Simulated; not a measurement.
The cell is a computed one, relaxed with DFT PBE, scalar-relativistic, plane waves, PAW, from a structure search; it needn't be the ground state.

```
CELL_PARAMETERS angstrom
5.78190 0.00000 0.00000
0.00000 6.78141 0.00000
0.00000 0.00000 5.03630
ATOMIC_POSITIONS crystal
Sc 0.40723 0.12413 0.48075
Sc 0.90723 0.37587 0.48075
Sc 0.09277 0.62413 0.98076
Sc 0.59277 0.87587 0.98076
Al 0.42395 0.62637 0.49620
Al 0.57605 0.37363 0.99620
Al 0.92395 0.87363 0.49620
Al 0.07605 0.12637 0.99620
N 0.43868 0.61000 0.87347
N 0.56132 0.39000 0.37347
N 0.59866 0.85985 0.40757
N 0.40134 0.14015 0.90757
N 0.93868 0.89000 0.87347
N 0.06132 0.11000 0.37347
N 0.90134 0.35985 0.90757
N 0.09866 0.64015 0.40757
```

Kinematic powder pattern with Cu Kα radiation (1.5418 Å), neutral-atom form factors and the Lorentz–polarisation factor, no thermal motion; peaks from 8° to 90° over 1 % of the strongest.

Question: List the peaks.

Answer: The strongest line lies at 35.49°.

| 2θ (°) | d (Å) | I (%) |
| --- | --- | --- |
| 20.18 | 4.400 | 5.1 |
| 21.98 | 4.043 | 8.7 |
| 26.91 | 3.313 | 6.0 |
| 30.57 | 2.925 | 98 |
| 30.93 | 2.891 | 43 |
| 33.70 | 2.659 | 8.6 |
| 35.49 | 2.529 | 100 |
| 35.65 | 2.518 | 89 |
| 35.81 | 2.507 | 53 |
| 41.31 | 2.186 | 4.5 |
| 42.96 | 2.105 | 1.9 |
| 43.90 | 2.062 | 4.1 |
| 47.65 | 1.908 | 38 |
| 47.91 | 1.899 | 15 |
| 49.15 | 1.854 | 1.9 |
| 49.87 | 1.829 | 5.5 |
| 51.31 | 1.781 | 1.1 |
| 52.61 | 1.740 | 2.3 |
| 54.09 | 1.695 | 30 |
| 54.79 | 1.675 | 56 |
| 57.02 | 1.615 | 1.9 |
| 62.18 | 1.493 | 1.1 |
| 63.63 | 1.462 | 7.9 |
| 63.94 | 1.456 | 37 |
| 64.04 | 1.454 | 1.7 |
| 64.15 | 1.452 | 18 |
| 64.46 | 1.446 | 4.4 |
| 66.48 | 1.406 | 23 |
| 66.59 | 1.404 | 18 |
| 67.10 | 1.395 | 43 |
| 67.40 | 1.389 | 7.2 |
| 75.12 | 1.265 | 6.7 |
| 75.51 | 1.259 | 4.1 |
| 75.90 | 1.254 | 4.6 |
| 79.12 | 1.210 | 1.2 |
| 83.61 | 1.157 | 3.5 |
| 83.80 | 1.154 | 1.1 |
| 85.29 | 1.138 | 1.2 |
| 88.05 | 1.109 | 3.2 |
| 88.71 | 1.103 | 14 |
| 88.99 | 1.100 | 3.3 |
| 89.46 | 1.095 | 6.4 |
| 89.56 | 1.095 | 2.3 |

Time and hardware: one of the runs behind this, the PBE cell relaxation (16 atoms in its input), took 84 s (wall time) on one thread of Intel Xeon 6975P-C (Granite Rapids), with a peak memory of 0.65 GiB. The command was `dft run input.yaml --threads 1 --pin off --max-ram 2560MiB --backend cpu --events-out ev --progress --plain --runs-dir out`. The host was shared, so the time is rough. The program was a development build.
